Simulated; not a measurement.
## TePd: the effect of Hubbard term

Crystal: TePd.

```
CELL_PARAMETERS angstrom
3.63109 0.00000 0.00000
0.00000 3.63109 0.00000
0.00000 0.00000 3.63109
ATOMIC_POSITIONS crystal
Pd 0.00000 0.00000 0.00000
Te 0.50000 0.50000 0.50000
```

Measurements of this composition are mostly on another form, of space group No. 194.

Alike in all runs:

- Program: an electronic-structure code
- Task: projected density of states
- Functional: LDA
- Potentials or basis: built-in PAW
- Cutoff: 420 eV
- Density cutoff: 1680 eV
- k mesh: 7 × 7 × 7
- Occupations: fermi-dirac, width 0.05 eV
- Spin: no spin polarisation
- Hubbard projectors: ortho-atomic (the default)
- Double counting: fll (the default)

**Question.** One run gave: pressure -15.1 GPa. Which Hubbard term did it use?
A. Pd d U = 4 eV
B. Pd d U = 5 eV
C. Pd d U = 3 eV
D. Pd d U = 1 eV
E. Pd d U = 8 eV

**Answer.** E.

| Hubbard term | pressure (GPa) |
| --- | --- |
| none | -16.6 |
| Pd d U = 1 eV | -16.6 |
| Pd d U = 2 eV | -16.5 |
| Pd d U = 3 eV | -16.4 |
| Pd d U = 4 eV | -16.2 |
| Pd d U = 5 eV | -16.0 |
| Pd d U = 6 eV | -15.7 |
| Pd d U = 8 eV | -15.1 |

Caveats: the PAW data sets come from PBE, with cores solved anew for the run's functional, which leaves a small shift of forces and pressure; the density of states is complete only up to the lowest level of the last band computed; U without spin polarisation on a metal has little footing (some runs); the U is typed as a test and isn't derived for this compound (some runs).

Not every run made on this cell is shown here.

Time and hardware: 8 timed runs behind this (inputs of 2 atoms) needed 2.6 to 4.1 s of wall time each (median 3.6 s), on 2 threads of Intel Xeon Platinum 8259CL (Skylake/Cascade Lake). Launch command: `dft run input.yaml --threads 2 --pin off --max-ram 5632MiB --backend cpu --events-out ev --progress --plain --runs-dir out`. The hosts were shared with other jobs. The program was a development build.
